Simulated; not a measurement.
# What a trial cell of Nb₃B₅ relaxes into

Theory: DFT PBE, scalar-relativistic, plane waves, PAW. Cutoff 420 eV, Gaussian smearing, Γ-centred meshes. Cell and atoms relax first on a coarse mesh, the cell is then made exact in the group found at 0.06 to 0.08 Å, and last on a converged mesh; the steps can't lower the symmetry of their start. No spin polarisation.

This trial cell of Nb₃B₅ was written down by chemical analogy (P-62m, No. 189). Its size is a guess.

Space group P-62m (No. 189). a = 5.400 Å, b = 5.400 Å, c = 3.300 Å, α = 90.00°, β = 90.00°, γ = 120.00°
```tsv
atom	site	symmetry	x	y	z
Nb	3g	m2m	0.6667	0.6667	0.5000
B	3f	m2m	0.0000	0.6667	0.0000
B	2c	-6..	0.3333	0.6667	0.0000
```

The zero of energy is the elements' standard structures at the same level; no fitted shifts are applied.

Q: Where does the relaxation end?

A: The symmetry stays P-62m (No. 189). The volume per atom shrinks by 2.3 %, from 10.4 to 10.2 Å³. The shortest distance goes from 1.80 Å (B–B) to 1.77 Å (B–B). Conventional cell: a = 5.408 Å, c = 3.215 Å. Nb is surrounded by 10 B at 2.40–2.43 Å; B on a site of symmetry m2m is surrounded by 2 B at 1.77 Å and 6 Nb at 2.40–2.42 Å; B on a site of symmetry -6 is surrounded by 3 B at 1.77 Å and 6 Nb at 2.43 Å.

```cif
data_structure
_symmetry_space_group_name_H-M 'P 1'
_symmetry_Int_Tables_number 1
_cell_length_a 5.4080
_cell_length_b 5.4080
_cell_length_c 3.2152
_cell_angle_alpha 90.000
_cell_angle_beta 90.000
_cell_angle_gamma 120.000
_cell_volume 81.44
loop_
_atom_site_label
_atom_site_type_symbol
_atom_site_fract_x
_atom_site_fract_y
_atom_site_fract_z
_atom_site_occupancy
Nb1 Nb 0.67538 0.67538 0.50000 1
Nb2 Nb 0.32462 0.00000 0.50000 1
Nb3 Nb 0.00000 0.32462 0.50000 1
B1 B 0.00000 0.65515 0.00000 1
B2 B 0.33333 0.66667 0.00000 1
B3 B 0.34485 0.34485 0.00000 1
B4 B 0.66667 0.33333 0.00000 1
B5 B 0.65515 0.00000 0.00000 1
```

Q: Give its energy and gap.

A: The formation energy is −0.71 eV/atom and the gap on the 6×6×10 mesh of the 8-atom cell is 0 eV (a metal).

A negative formation energy is needed for stability but isn't enough: competing phases decide.

The last run used Gaussian smearing of 0.10 eV. A later test with randomly moved atoms came back to the same energy, though modes that don't fit the test's cell weren't probed.

Wall times with 8 atoms in the input, where recorded: PBE single point, 27 s; PBE cell relaxation (2 runs), 16 to 50 s each. They ran on one thread of Intel Xeon Platinum 8175M (Skylake/Cascade Lake). Launch command: `dft run input.yaml --threads 1 --pin off --max-ram 2560MiB --backend cpu --events-out ev --progress --plain --runs-dir out`. The times give a sense of scale, and aren't a controlled comparison. The hosts were shared with other jobs. The program was a development build.
